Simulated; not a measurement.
Method: DFT PBE, scalar-relativistic, plane waves, PAW. The screen uses 420 eV, coarse Γ-centred meshes (up to 0.6 Å⁻¹ on the start cell), Gaussian smearing of 0.15 eV, tolerances of 0.08 eV/Å and 0.8 GPa and 16 steps at most, with the symmetry of each start kept. No spin polarisation. Energies are free energies per atom, good to about 0.1 eV/atom between metallic cells, end volumes are rough, and groups of ends are read at 0.1 Å.

Two unrelaxed guesses for Nb3GeP3S:

A.

```
Nb Ge P S
1.0
     3.82566    2.20875    3.20458
    -3.82566    2.20875    3.20458
     0.00000   -4.41749    3.20458
Nb Ge P S
3 1 3 1
Direct
  0.49583 0.00516 0.00516
  0.00516 0.49583 0.00516
  0.00516 0.00516 0.49583
  0.00311 0.00311 0.00311
  0.74894 0.74894 0.26084
  0.74894 0.26084 0.74894
  0.26084 0.74894 0.74894
  0.23201 0.23201 0.23201
```

B.

```
Nb Ge P S
1.0
     3.36961    0.00000    0.00000
     0.00000    3.36961    0.00000
     0.00000    0.00000   10.80355
Nb Ge P S
3 1 3 1
Direct
  0.50000 0.50000 0.26817
  0.00000 0.00000 0.50000
  0.50000 0.50000 0.73183
  0.00000 0.00000 0.00000
  0.00000 0.00000 0.27111
  0.50000 0.50000 0.50000
  0.00000 0.00000 0.72889
  0.50000 0.50000 0.00000
```

Question: Which is lower as given, and which after relaxing?

Answer: As given, B is lower by 0.48 eV/atom. Relaxed, B is lower by 0.31 eV/atom, so the order holds. A goes from R3m at 20.3 Å³/atom to R3m at 18.7 Å³/atom and gains 0.50 eV/atom. B goes from P4/mmm at 15.3 Å³/atom to P4/mmm at 17.0 Å³/atom and gains 0.33 eV/atom. The closest pair in A goes from Ge–S at 2.20 Å to Nb–S at 2.39 Å. The closest pair in B goes from Ge–S and Nb–P at 2.38 Å to Nb–P at 2.35 Å. At the end: the shortest distance is 2.39 Å (Nb–S) in A and 2.35 Å (Nb–P) in B.

Timing: of two of the runs behind this (PBE cell relaxation; inputs of 8 atoms), the shorter needed 16 s of wall time and the longer 19 s, on one thread of Intel Xeon Platinum 8488C (Sapphire Rapids). Launch command: `dft run input.yaml --threads 1 --pin off --max-ram 2560MiB --backend cpu --events-out ev --progress --plain --runs-dir out`. The hosts were shared, so the times are rough. The program was a development build.
